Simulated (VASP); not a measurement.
# KCl (Fm-3m) in VASP: notebook

The runs below take KCl through single point, relaxation of cell and atoms, with PBE.

Program: VASP 6.6.1. These are calculated values, not measurements. Logs are shortened: lines on timing, memory, paths and dates and some standing lists are left out, and cuts for length are marked.

**What was measured.**

A printed reference work, monograph reports, for a bulk crystal of KCl: band gap 8.68 eV.

The runs below are set against these values where they give the same quantity.

## 1. The cell of the first run

It takes space group Fm-3m (No. 225, cubic). Conventional cell: a = 6.380 Å, b = 6.380 Å, c = 6.380 Å, α = 90.00°, β = 90.00°, γ = 90.00°. K (site symmetry m-3m) has 6 Cl at 3.19 Å within 4.2 Å. Within 4.2 Å of Cl (site symmetry m-3m) lie 6 K at 3.19 Å.

## 2. Single point, PBE

INCAR

```
SYSTEM = KCl
PREC     = Accurate       ! precision mode
ENCUT    = 500            ! plane-wave cutoff, eV
EDIFF    = 1E-6           ! SCF threshold, eV
ISMEAR   = 0              ! smearing method
SIGMA    = 0.02           ! smearing width, eV
LREAL    = .FALSE.        ! projectors in reciprocal space
LASPH    = .TRUE.         ! aspherical terms in the spheres
NELM     = 120            ! most SCF steps
ALGO     = Normal         ! electronic algorithm
ISIF     = 2              ! what is computed and relaxed
LWAVE    = .FALSE.        ! write WAVECAR
LCHARG   = .TRUE.         ! write CHGCAR
GGA      = PE             ! functional
LELF     = .TRUE.         ! ELF
LVHAR    = .TRUE.       
NBANDS   = 15             ! bands
GGA_COMPAT= .FALSE.
```

KPOINTS

```
Automatic mesh
0
G
  6 6 6
  0 0 0
```

POSCAR

```
KCl
1.0
    0.0000000000      3.1897839381      3.1897839381
    3.1897839381      0.0000000000      3.1897839381
    3.1897839381      3.1897839381      0.0000000000
K Cl
1 1
Direct
    0.0000000000      0.0000000000      0.0000000000
    0.5000000000      0.5000000000      0.5000000000
```

Potentials or basis: VASP PAW PBE potentials, release 64 (K_sv, Cl).

Launch:

```sh
$ cat potpaw_PBE.64/K_sv/POTCAR potpaw_PBE.64/Cl/POTCAR > POTCAR
$ mpirun -np 1 vasp_std > vasp.out
```

OUTCAR:

```text
SYSTEM = KCl
   PREC = Accurate
   ENCUT = 500
   EDIFF = 1E-6
   ISMEAR = 0
   LREAL = .FALSE.
   LASPH = .TRUE.
   NELM = 120
   ISIF = 2
   GGA = PE

 ion  position               nearest neighbor table
   1  0.000  0.000  0.000-   2 3.19   2 3.19   2 3.19   2 3.19   2 3.19   2 3.19
   2  0.500  0.500  0.500-   1 3.19   1 3.19   1 3.19   1 3.19   1 3.19   1 3.19

  LATTYP: Found a face centered cubic cell.
 ALAT       =     6.3795678762

  Lattice vectors:

 A1 = (   0.0000000000,   3.1897839381,   3.1897839381)
 A2 = (   3.1897839381,   0.0000000000,   3.1897839381)
 A3 = (   3.1897839381,   3.1897839381,   0.0000000000)

Analysis of symmetry for initial positions (statically):
=====================================================================
 Subroutine PRICEL returns:
 Original cell was already a primitive cell.

 Routine SETGRP: Setting up the symmetry group for a
 face centered cubic supercell.

 Subroutine GETGRP returns: Found 48 space group operations
 (whereof 48 operations were pure point group operations)
 out of a pool of 48 trial point group operations.

The static configuration has the point symmetry O_h .

Analysis of symmetry for dynamics (positions and initial velocities):
=====================================================================
 Subroutine PRICEL returns:
 Original cell was already a primitive cell.

 Routine SETGRP: Setting up the symmetry group for a
 face centered cubic supercell.

 Subroutine GETGRP returns: Found 48 space group operations
 (whereof 48 operations were pure point group operations)
 out of a pool of 48 trial point group operations.

The dynamic configuration has the point symmetry O_h .

 Subroutine INISYM returns: Found 48 space group operations
 (whereof 48 operations are pure point group operations),
 and found     1 'primitive' translations

----------------------------------------------------------------------------------------

                                     Primitive cell

  volume of cell :      64.9103

  direct lattice vectors                    reciprocal lattice vectors
     0.000000000  3.189783938  3.189783938    -0.156750429  0.156750429  0.156750429
     3.189783938  0.000000000  3.189783938     0.156750429 -0.156750429  0.156750429
     3.189783938  3.189783938  0.000000000     0.156750429  0.156750429 -0.156750429

  length of vectors
     4.511035706  4.511035706  4.511035706     0.271499707  0.271499707  0.271499707

  position of ions in fractional coordinates (direct lattice)
     0.000000000  0.000000000  0.000000000
     0.500000000  0.500000000  0.500000000

  ion indices of the primitive-cell ions
   primitive index   ion index
                 1           1
                 2           2

----------------------------------------------------------------------------------------

 KPOINTS: Automatic mesh

Automatic generation of k-mesh.
 Grid dimensions read from file:
 generate k-points for:    6    6    6

 Generating k-lattice:

  Cartesian coordinates                     Fractional coordinates (reciprocal lattice)
    -0.026125071  0.026125071  0.026125071     0.166666667  0.000000000  0.000000000
     0.026125071 -0.026125071  0.026125071     0.000000000  0.166666667  0.000000000
     0.026125071  0.026125071 -0.026125071     0.000000000  0.000000000  0.166666667

  Length of vectors
     0.045249951  0.045249951  0.045249951

  Shift w.r.t. Gamma in fractional coordinates (k-lattice)
     0.000000000  0.000000000  0.000000000

 Subroutine IBZKPT returns following result:
 ===========================================

 Found     16 irreducible k-points:

 Following reciprocal coordinates:
            Coordinates               Weight
  0.000000  0.000000  0.000000      1.000000
  0.166667  0.000000  0.000000      8.000000
  0.333333  0.000000  0.000000      8.000000
  0.500000  0.000000  0.000000      4.000000
  0.166667  0.166667  0.000000      6.000000
  0.333333  0.166667  0.000000     24.000000
[... 8 lines left out ...]
 -0.333333  0.333333  0.166667     24.000000
 -0.333333  0.500000  0.166667     12.000000
   k-points           NKPTS =     16   k-points in BZ     NKDIM =     16   number of bands    NBANDS=     15
   number of dos      NEDOS =    301   number of ions     NIONS =      2
   total plane-waves  NPLWV =  46656
   dimension x,y,z NGX =    36 NGY =   36 NGZ =   36
   dimension x,y,z NGXF=    72 NGYF=   72 NGZF=   72
   ions per type =               1   1
   NGX,Y,Z   is equivalent  to a cutoff of  13.27, 13.27, 13.27 a.u.
   NGXF,Y,Z  is equivalent  to a cutoff of  26.53, 26.53, 26.53 a.u.
 SYSTEM =  KCl
   PREC   = accura    normal or accurate (medium, high low for compatibility)
   ISTART =      0    job   : 0-new  1-cont  2-samecut
   ICHARG =      2    charge: 1-file 2-atom 10-const
   ISPIN  =      1    spin polarized calculation?
   LNONCOLLINEAR =      F non collinear calculations
   LSORBIT =      F    spin-orbit coupling
   LASPH  =      T    aspherical Exc in radial PAW
   ENCUT  =  500.0 eV  36.75 Ry    6.06 a.u.   8.22  8.22  8.22*2*pi/ulx,y,z
   NELM   =    120;   NELMIN=  2; NELMDL= -5     # of ELM steps
   EDIFF  = 0.1E-05   stopping-criterion for ELM
   LREAL  =      F    real-space projection
   EDIFFG = 0.1E-04   stopping-criterion for IOM
   NSW    =      0    number of steps for IOM
   IBRION =     -1    ionic relax: 0-MD 1-quasi-New 2-CG
   NFREE  =      0    steps in history (QN), initial steepest desc. (CG)
   ISIF   =      2    stress and relaxation
   ISYM   =      2    0-nonsym 1-usesym 2-fastsym
   POTIM  = 0.5000    time-step for ionic-motion
   TEBEG  =    0.0;   TEEND  =   0.0 temperature during run
   PSTRESS=    0.0 pullay stress
   NELECT =      16.0000    total number of electrons
   NUPDOWN=      -1.0000    fix difference up-down
   EMIN   =  10.00;   EMAX   =-10.00  energy-range for DOS
   EFERMI =   0.00;   METHOD = LEGACY
   ISMEAR =     0;   SIGMA  =   0.02  broadening in eV -4-tet -1-fermi 0-gaus
   EFERMI_NEDOS =   21; number of points for ismear=-14 and -15
   IALGO  =     38    algorithm
   IMIX   =      4    mixing-type and parameters
     AMIX     =   0.40;   BMIX     =  1.00
     AMIX_MAG =   1.60;   BMIX_MAG =  1.00
  volume/ion in A,a.u.               =      32.46       219.02
  Fermi-wavevector in a.u.,A,eV,Ry     =   1.026464  1.939735 14.335473  1.053628
  Thomas-Fermi vector in A             =   2.160358
   LORBIT       =      0    0 simple, 1 ext, 2 COOP (PROOUT), +10 PAW based schemes
   GGA     = PE    functional components
   LHFCALC =     F    Hartree Fock is set to
   AEXX    =    0.0000 exact exchange contribution
   IVDW    =     0    specifies the selected vdW correction
   LEPSILON=     F    determine dielectric tensor
   LRPA    =     F    only Hartree local field effects (RPA)
 non-spin polarized calculation
 Gauss-broadening in eV      SIGMA  =   0.02
  energy-cutoff  :      500.00
  volume of cell :       64.91
 maximum number of plane-waves:      1676
 NGX is ok and might be reduce to    36

 number of electron      15.9999998 magnetization

 Free energy of the ion-electron system (eV)
  ---------------------------------------------------
  ext. energy  EPLUGINS =         0.00000000
  ---------------------------------------------------
  free energy    TOTEN  =        -6.81076522 eV

  energy without entropy =       -6.81076522  energy(sigma->0) =       -6.81076522

 E-fermi :  -1.8068     XC(G=0):  -7.3732

 val. band max:       -1.9999659534   @ k =   0.0000   0.0000   0.0000
 cond. band min:       3.0479965029   @ k =   0.0000   0.0000   0.0000
 fundamental gap:      5.0479624563
 Fermi energy:        -1.8068026305

 k-point     1 :       0.0000    0.0000    0.0000
  band No.  band energies     occupation
      1     -29.3004      2.00000
      2     -14.0735      2.00000
      3     -12.7601      2.00000
      4     -12.7601      2.00000
      5     -12.7601      2.00000
      6      -2.0000      2.00000
      7      -2.0000      2.00000
      8      -2.0000      2.00000
      9       3.0480      0.00000
     10       6.3543      0.00000
     11       6.3543      0.00000
     12       6.3543      0.00000
     13       7.2085      0.00000
     14       7.2085      0.00000
     15      10.8326      0.00000

 k-point     2 :       0.1667    0.0000    0.0000
  band No.  band energies     occupation
      1     -29.2982      2.00000
      2     -14.1211      2.00000
      3     -12.7622      2.00000
      4     -12.7622      2.00000
      5     -12.7006      2.00000
      6      -2.2928      2.00000
      7      -2.0770      2.00000
      8      -2.0770      2.00000
      9       3.6599      0.00000
     10       6.1752      0.00000
     11       6.6842      0.00000
     12       6.6842      0.00000
     13       7.5557      0.00000
     14       7.5557      0.00000
     15      11.6857      0.00000

 k-point     3 :       0.3333    0.0000    0.0000
  band No.  band energies     occupation
      1     -29.2940      2.00000
      2     -14.2062      2.00000
      3     -12.7664      2.00000
      4     -12.7664      2.00000
      5     -12.5912      2.00000
      6      -2.7760      2.00000
      7      -2.2235      2.00000
      8      -2.2235      2.00000
      9       4.8828      0.00000
     10       6.1773      0.00000
     11       7.5771      0.00000
     12       7.5771      0.00000
     13       8.4373      0.00000
     14       8.4373      0.00000
     15      10.5788      0.00000

 k-point     4 :       0.5000    0.0000    0.0000
  band No.  band energies     occupation
      1     -29.2918      2.00000
      2     -14.2449      2.00000
      3     -12.7686      2.00000
      4     -12.7686      2.00000
      5     -12.5403      2.00000
      6      -2.9846      2.00000
      7      -2.2934      2.00000
      8      -2.2934      2.00000
      9       5.4701      0.00000
     10       6.4355      0.00000
     11       8.3901      0.00000
     12       8.3901      0.00000
     13       9.2608      0.00000
     14       9.2608      0.00000
     15       9.8365      0.00000
[... 163 lines left out ...]
 k-point    14 :       0.5000    0.3333    0.1667
  band No.  band energies     occupation
      1     -29.2913      2.00000
      2     -14.1314      2.00000
      3     -12.8120      2.00000
      4     -12.7898      2.00000
      5     -12.6597      2.00000
      6      -2.7065      2.00000
      7      -2.2893      2.00000
      8      -2.2861      2.00000
      9       5.4966      0.00000
     10       5.6458      0.00000
     11       7.7950      0.00000
     12       8.4386      0.00000
     13       8.5025      0.00000
     14       8.7693      0.00000
     15       9.5940      0.00000

 k-point    15 :      -0.3333    0.3333    0.1667
  band No.  band energies     occupation
      1     -29.2899      2.00000
      2     -14.1198      2.00000
      3     -12.8251      2.00000
      4     -12.8094      2.00000
      5     -12.6545      2.00000
      6      -2.6686      2.00000
      7      -2.4138      2.00000
      8      -2.3280      2.00000
      9       5.8706      0.00000
     10       6.1065      0.00000
     11       7.5591      0.00000
     12       7.8389      0.00000
     13       9.0423      0.00000
     14       9.5584      0.00000
     15       9.7113      0.00000

 k-point    16 :      -0.3333    0.5000    0.1667
  band No.  band energies     occupation
      1     -29.2893      2.00000
      2     -14.0507      2.00000
      3     -12.8620      2.00000
      4     -12.8255      2.00000
      5     -12.7094      2.00000
      6      -2.5463      2.00000
      7      -2.3923      2.00000
      8      -2.3418      2.00000
      9       5.2414      0.00000
     10       6.7998      0.00000
     11       6.8801      0.00000
     12       7.9961      0.00000
     13       8.8085      0.00000
     14       9.5420      0.00000
     15      10.0641      0.00000

------------------------ aborting loop because EDIFF is reached ----------------------------------------

  FORCE on cell =-STRESS in cart. coord.  units (eV):
  Direction    XX          YY          ZZ          XY          YZ          ZX
  --------------------------------------------------------------------------------------
  -------------------------------------------------------------------------------------
  Total        0.0099678      0.0099678      0.0099678      0.0000000      0.0000000     -0.0000000
  in kB        0.2460352      0.2460352      0.2460352      0.0000000      0.0000000     -0.0000000
  external PRESSURE =       0.2460352 kB  Pullay stress =       0.0000000 kB

 VOLUME and BASIS-vectors are now :
 -----------------------------------------------------------------------------
  energy-cutoff  :      500.00
  volume of cell :       64.91
      direct lattice vectors                 reciprocal lattice vectors
     0.000000000  3.189783938  3.189783938    -0.156750429  0.156750429  0.156750429
     3.189783938  0.000000000  3.189783938     0.156750429 -0.156750429  0.156750429
     3.189783938  3.189783938  0.000000000     0.156750429  0.156750429 -0.156750429

 POSITION                                       TOTAL-FORCE (eV/Angst)
 -----------------------------------------------------------------------------------
      0.00000      0.00000      0.00000         0.000000      0.000000     -0.000000
      3.18978      3.18978      3.18978        -0.000000     -0.000000      0.000000
 -----------------------------------------------------------------------------------
    total drift:                                0.000000      0.000000      0.000000

  FREE ENERGIE OF THE ION-ELECTRON SYSTEM (eV)
  ---------------------------------------------------
  free  energy   TOTEN  =        -6.8107652226 eV

  energy  without entropy=       -6.8107652226  energy(sigma->0) =       -6.81076522
```

It took 22 s on 1 thread of Intel Xeon 8481C, shared host; peak memory 0.2 GiB.

What came out:

- Free energy: -6.8108 eV
- Pressure: 0.0 GPa
- Band gap on the k mesh: 5.05 eV

## 3. Relaxation of cell and atoms, PBE

This run uses another cell than the first one, of 31.44 Å³/atom.

INCAR

```
PREC = Accurate
ENCUT = 500
EDIFF = 1E-7
ISMEAR = 0
SIGMA = 0.02
LREAL = F
LASPH = T
NELM = 120
ALGO = Normal
ISIF = 3
LWAVE = F
LCHARG = F
GGA = PE
IBRION = 2
NSW = 100
EDIFFG = -0.005
GGA_COMPAT = F
NELMIN = 4
```

KPOINTS

```
regular mesh
0
Gamma
  6 6 6
```

POSCAR

```
KCl
1.0
    0.0000000000      3.1561000000      3.1561000000
    3.1561000000      0.0000000000      3.1561000000
    3.1561000000      3.1561000000      0.0000000000
K Cl
1 1
Direct
    0.0000000000      0.0000000000      0.0000000000
    0.5000000000      0.5000000000      0.5000000000
```

Potentials or basis: VASP PAW PBE potentials, release 64 (K_sv, Cl).

Launch:

```sh
$ cat potpaw_PBE.64/K_sv/POTCAR potpaw_PBE.64/Cl/POTCAR > POTCAR
$ mpirun -np 1 vasp_std > vasp.out
```

OUTCAR:

```text
PREC = Accurate
   ENCUT = 500
   EDIFF = 1E-7
   ISMEAR = 0
   LREAL = F
   LASPH = T
   NELM = 120
   ISIF = 3
   GGA = PE
   IBRION = 2
   NSW = 100
   EDIFFG = -0.005
   NELMIN = 4

 ion  position               nearest neighbor table
   1  0.000  0.000  0.000-   2 3.16   2 3.16   2 3.16   2 3.16   2 3.16   2 3.16
   2  0.500  0.500  0.500-   1 3.16   1 3.16   1 3.16   1 3.16   1 3.16   1 3.16

  LATTYP: Found a face centered cubic cell.
 ALAT       =     6.3122000000

  Lattice vectors:

 A1 = (   0.0000000000,   3.1561000000,   3.1561000000)
 A2 = (   3.1561000000,   0.0000000000,   3.1561000000)
[... 176 lines left out ...]
  -------------------------------------------------------------------------------------
  Total        0.2313896      0.2313896      0.2313896      0.0000000      0.0000000      0.0000000
  in kB        5.8961989      5.8961989      5.8961989      0.0000000      0.0000000      0.0000000
  external PRESSURE =       5.8961989 kB  Pullay stress =       0.0000000 kB
[... 95 lines left out ...]
--------------------------------------- Ionic step        4  -------------------------------------------

 number of electron      15.9999998 magnetization

 Free energy of the ion-electron system (eV)
  ---------------------------------------------------
  ext. energy  EPLUGINS =         0.00000000
  ---------------------------------------------------
  free energy    TOTEN  =        -6.81002841 eV

  energy without entropy =       -6.81002841  energy(sigma->0) =       -6.81002841

 E-fermi :  -1.8413     XC(G=0):  -7.3688

 val. band max:       -2.0039179620   @ k =   0.0000   0.0000   0.0000
 cond. band min:       3.0405567740   @ k =   0.0000   0.0000   0.0000
 fundamental gap:      5.0444747361
 Fermi energy:        -1.8413197869

 k-point     1 :       0.0000    0.0000    0.0000
  band No.  band energies     occupation
      1     -29.3069      2.00000
      2     -14.0764      2.00000
      3     -12.7665      2.00000
      4     -12.7665      2.00000
      5     -12.7665      2.00000
      6      -2.0039      2.00000
      7      -2.0039      2.00000
      8      -2.0039      2.00000
      9       3.0406      0.00000
     10       6.3496      0.00000
     11       6.3496      0.00000
     12       6.3496      0.00000
[... 252 lines left out ...]
  FREE ENERGIE OF THE ION-ELECTRON SYSTEM (eV)
  ---------------------------------------------------
  free  energy   TOTEN  =        -6.8100284136 eV

  energy  without entropy=       -6.8100284136  energy(sigma->0) =       -6.81002841

 reached required accuracy - stopping structural energy minimisation
```

Run time: 45 s. Hardware: 1 thread of Intel Xeon (Emerald Rapids), shared host; peak memory 0.21 GiB.

Results:

| Quantity | Value |
| --- | --- |
| Free energy | -6.8100 eV |
| Relaxed volume | 32.49 Å³/atom |
| Relaxed cell | a = 4.513 Å, b = 4.513 Å, c = 4.513 Å, α = 60.00°, β = 60.00°, γ = 60.00° |
| Space group after relaxing (to 0.1 Å) | Fm-3m (No. 225) |
| Energy gained by relaxing | 1.9 meV/atom |
| Ionic steps | 4 |
| Pressure after relaxing | 0.0 GPa |
| Band gap on the k mesh | 5.04 eV |

The path:
```
step  energy change (eV)  largest force (eV/Å)  pressure (GPa)  volume (Å³)
   1              0.0000                0.0000            0.59        62.88
   2             -0.0028                0.0000            0.28        63.93
   3             -0.0037                0.0000           -0.03        65.08
   4             -0.0037                0.0000            0.00        64.98
```

Final structure:
```xyz
2
Lattice="0.0000 3.1909 3.1909 3.1909 0.0000 3.1909 3.1909 3.1909 0.0000" Properties=species:S:1:pos:R:3 pbc="T T T"
K     0.0000    0.0000    0.0000
Cl    3.1909    3.1909    3.1909
```

Levels at points of the mesh, in eV from the valence-band top:
| k point | band 4 | band 5 | band 6 | band 7 | band 8 | band 9 | band 10 | band 11 | band 12 |
| --- | --- | --- | --- | --- | --- | --- | --- | --- | --- |
| (0.00, 0.00, 0.00) | -10.76 | -10.76 | 0.00 | 0.00 | 0.00 | 5.04 | 8.35 | 8.35 | 8.35 |
| (0.50, 0.00, 0.00) | -10.77 | -10.54 | -0.98 | -0.29 | -0.29 | 7.47 | 8.43 | 10.39 | 10.39 |
| (0.50, 0.50, 0.00) | -10.81 | -10.81 | -0.63 | -0.21 | -0.21 | 6.56 | 8.16 | 9.82 | 10.15 |

## 4. How close it comes

Step 2. A measured gap of KCl is 8.68 eV (a printed reference work, monograph); the calculated 5.05 eV misses it by -3.63 eV. The value is that of PBE, without temperature or zero-point motion. Semilocal functionals fall short of measured gaps as a rule.
